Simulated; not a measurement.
An input:

```yaml
crystal:
  lattice:
    - [3.1747716666, 0.0, 0.0]
    - [-1.5873858333, 2.7494329145, 0.0]
    - [0.0, 0.0, 5.1788255892]
  atoms:
    - { symbol: Li, position: [0.3333333333, 0.6666666667, 0.25] }
    - { symbol: Li, position: [0.6666666667, 0.3333333333, 0.75] }
hamiltonian:
  xc: pbesol
  pseudopotentials:
    kind: paw
    paw:
      Li: "pseudopotentials/Li.paw"
basis:
  ecutwfc: 420
  fft_grid_basis: typed
kpoints:
  mp_grid: { grid: [13, 13, 7], shift: [0, 0, 0] }
magnetization:
  spin_polarized: false
scf:
  occupations: { method: fermi_dirac, width: 0.1 }
  lower_state_search: "off"
output:
  stress: true
  write_density: true
  write_potential: true
  elf: true
  volumetric_format: npy
```

and its output:

```
Warning: the record states the generating functional pbe (its physics header spells it `PBE`), which answers neither for hamiltonian.xc's functional nor for the pbesol family's — results may be inconsistent (PPs are generated against a specific XC)
Engine: dft, x86_64-unknown-linux-gnu
Pseudopotentials: kind: paw
Pseudopotential: Li, paw, valence charge 3, recommended cutoff 420 eV (normal) 
Functional definition: PBEsol
  exchange = pbesol_x
  correlation = pbesol_c
Crystal: 2 atoms, lattice volume = 45.205 Å³
Basis set: ecut = 420 eV, 893 PW (Γ)
Bands: 7, of which v1, the nominal top of the filled ones, is band 3 counted from 1 (2 counted from 0)
Symmetry: 24 space group operations
Space group: P63/mmc (ITA 194), of the structure as read, at distance tolerance 3.6e-5 Å
k-points: 84 of 1183
Non-local potential: Li, projectors of the file, l = 0: 3, l = 1: 2, l = 2: 1
PAW form: soft (Blöchl's): semilocal exchange-correlation on the pseudo side does not see the compensation charge
PAW one-centre angular grid: Li, 110 points (default); XC on 64 Gauss nodes
Initial density: superposition of atomic densities (neutral atoms: chi_scale 0, normalization atom), corrected by the library's trained network
Initial wavefunctions: pseudopotential atomic-orbital guess
Functional: x = pbesol(κ = 0.804, μ = 0.12345679012345678), c = pbesol(β = 0.046)
SCF iter   1: F=—  HF=-405.994093 eV  |F-HF|=—  |Δ(HF+E_count)|=         —  Δρ=1.41e-3  dr2=3.10e-4  ethr=1.77e-3  ⟨swp⟩=4.0  Hψ=4041  notcnv=0
SCF iter   2: F=—  HF=-405.993009 eV  |F-HF|=—  |Δ(HF+E_count)|=   1.08e-3  Δρ=6.39e-4  dr2=7.89e-5  ethr=5.17e-6  ⟨swp⟩=2.1  Hψ=1457  notcnv=0
SCF iter   3: F=—  HF=-405.992807 eV  |F-HF|=—  |Δ(HF+E_count)|=   2.02e-4  Δρ=4.04e-5  dr2=1.05e-6  ethr=1.32e-6  ⟨swp⟩=2.0  Hψ=840  notcnv=0
iter 4 did not close the SCF: its close was put off for the readings that it lacked (scf_convergence_deferred on its scf_iter line)
SCF iter   4: F=-405.992807 eV  HF=-405.992807 eV  |F-HF|=5.84e-9  |Δ(HF+E_count)|=   1.06e-7  Δρ=3.12e-6  dr2=1.66e-9  ethr=1.76e-8  ⟨swp⟩=2.0  Hψ=766  notcnv=0
iter 5 did not close the SCF: its close was put off for the readings that it lacked (scf_convergence_deferred on its scf_iter line)
SCF iter   5: F=-405.992807 eV  HF=-405.992807 eV  |F-HF|=9.83e-12  |Δ(HF+E_count)|=   4.49e-9  Δρ=1.35e-7  dr2=9.51e-12  ethr=2.77e-11  ⟨swp⟩=2.0  Hψ=856  notcnv=0
SCF iter   6: F=-405.992807 eV  HF=-405.992807 eV  |F-HF|=1.14e-13  |Δ(HF+E_count)|=  1.07e-11  Δρ=1.76e-9  dr2=7.76e-16  ethr=1.00e-12  ⟨swp⟩=3.0  Hψ=1969  notcnv=0
SCF 1 converged in 6 iterations: F = -405.992807 eV  dr2 = 7.76e-16
SCF converged after 6 iterations
Free energy (F): -405.992807 eV
Harris-Foulkes:  -405.992807 eV  (|F-HF|=1.14e-13)
Internal energy: -405.957959 eV  (E = F + TS)
E sigma→0 (E₀):  -405.975383 eV
Entropy (-TS):   -0.034848 eV (-17.424 meV/atom)
Fermi energy:    0.684043 eV
--- Per-component energies (eV) ---
  E_band       = -182.956440
  E_kinetic    = 41.639679
  E_local      = -270.540157  (includes V_loc(G=0)·N_el)
  E_nonlocal   = -66.481878
  E_hartree    = 80.399616
  E_xc         = -19.430251
  E_vxc        = -25.144053  (∫ρ·V_xc dr)
  E_paw        = -39.162437  (= ΣΔE_a)
  E_vpaw       = -23.229297  (= ΣTr[D̂ρ^β])
  E_aug_tail   = 0.000035  (compensation charges beyond the density's cutoff)
  E_ewald      = -132.382566
  E_smearing   = -0.034848  (= −TS)
  E_closure    = -0.000000  (closes the sum)
  Σ components = -405.992807   (vs F -405.992807, Δ=0.00e0)
--- Stress (GPa, compression-positive) ---
       -1.299850      -0.000000       0.000000
        0.000000      -1.299850      -0.000000
        0.000000      -0.000000      -1.135866
  P = ⅓ Tr σ = -1.2452 GPa (-12.452 kbar)
--- Band table (eV; the first three rows and the last of 84) ---
  k-point 0: bands = ["-45.4354", "-45.4231", "-2.7282", "0.7267", "3.2829", "12.2653", "12.2653"]
  k-point 1: bands = ["-45.4348", "-45.4237", "-2.6405", "0.2486", "3.9641", "12.3480", "12.3480"]
  k-point 2: bands = ["-45.4331", "-45.4254", "-2.3774", "-0.5749", "5.3931", "11.1742", "12.5843"]
  k-point 83: bands = ["-45.4204", "-45.4202", "2.2285", "2.5720", "3.3888", "3.9248", "6.3426"]
```

Time and hardware: the PBEsol equation of state behind this (2 atoms in its input) took 1.2 s of wall time on 2 threads of Intel Xeon Platinum 8488C (Sapphire Rapids). The host was shared, so the time is rough. The program was a development build.
